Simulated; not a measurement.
Level of theory: DFT PBE, scalar-relativistic, plane waves, PAW. All cells share a 420 eV cutoff and Γ-centred k meshes spaced at most about 0.3 Å⁻¹ (about 0.25 or finer for metals, 2π included). No spin polarisation.

Temperature and zero-point effects are left out.

Two relaxed structures of Ge2RuW4:

A.

```yaml
crystal:
  lattice:
    - [4.31261, 0.00000, 0.00000]
    - [0.00000, 4.31261, 0.00000]
    - [0.00000, 0.00000, 6.25853]
  atoms:
    - { symbol: Ge, position: [0.50000, 0.00000, 0.71388] }
    - { symbol: Ge, position: [0.00000, 0.50000, 0.28612] }
    - { symbol: Ru, position: [0.50000, 0.50000, 0.50000] }
    - { symbol: W, position: [0.50000, 0.00000, 0.25227] }
    - { symbol: W, position: [0.00000, 0.50000, 0.74773] }
    - { symbol: W, position: [0.50000, 0.50000, 0.00000] }
    - { symbol: W, position: [0.00000, 0.00000, 0.00000] }
```

B.

```yaml
crystal:
  lattice:
    - [2.19717, 1.26853, 6.43120]
    - [-2.19717, 1.26853, 6.43120]
    - [0.00000, -2.53707, 6.43120]
  atoms:
    - { symbol: Ge, position: [0.28552, 0.28552, 0.28552] }
    - { symbol: Ge, position: [0.71448, 0.71448, 0.71448] }
    - { symbol: Ru, position: [0.00000, 0.00000, 0.00000] }
    - { symbol: W, position: [0.56926, 0.56926, 0.56926] }
    - { symbol: W, position: [0.14305, 0.14305, 0.14305] }
    - { symbol: W, position: [0.85695, 0.85695, 0.85695] }
    - { symbol: W, position: [0.43074, 0.43074, 0.43074] }
```

Problem. Which form is favoured at zero pressure, and by what margin per atom?

Solution. B is lower, by 132 meV/atom. A has space group P-4m2 (No. 115), 16.6 Å³/atom and no gap on its mesh; B has space group R-3m (No. 166), 15.4 Å³/atom and no gap. Counting Ru or W atoms around Ge (for each partner element, those within 1.25 times its shortest distance or 1.15 times the sum of covalent radii, where it is the nearest in units of that sum or under 1.3), A has Ge 12 and B has Ge 11. The denser one is the lower, and pressure would at first widen the difference. Even the lower one lies +0.12 eV/atom against the reference forms of the elements (uncorrected), so neither is stable at this level. Both come from invented guesses.

These runs have no spin–orbit coupling, which can matter for W. Cells relaxed within their symmetry can be saddle points.
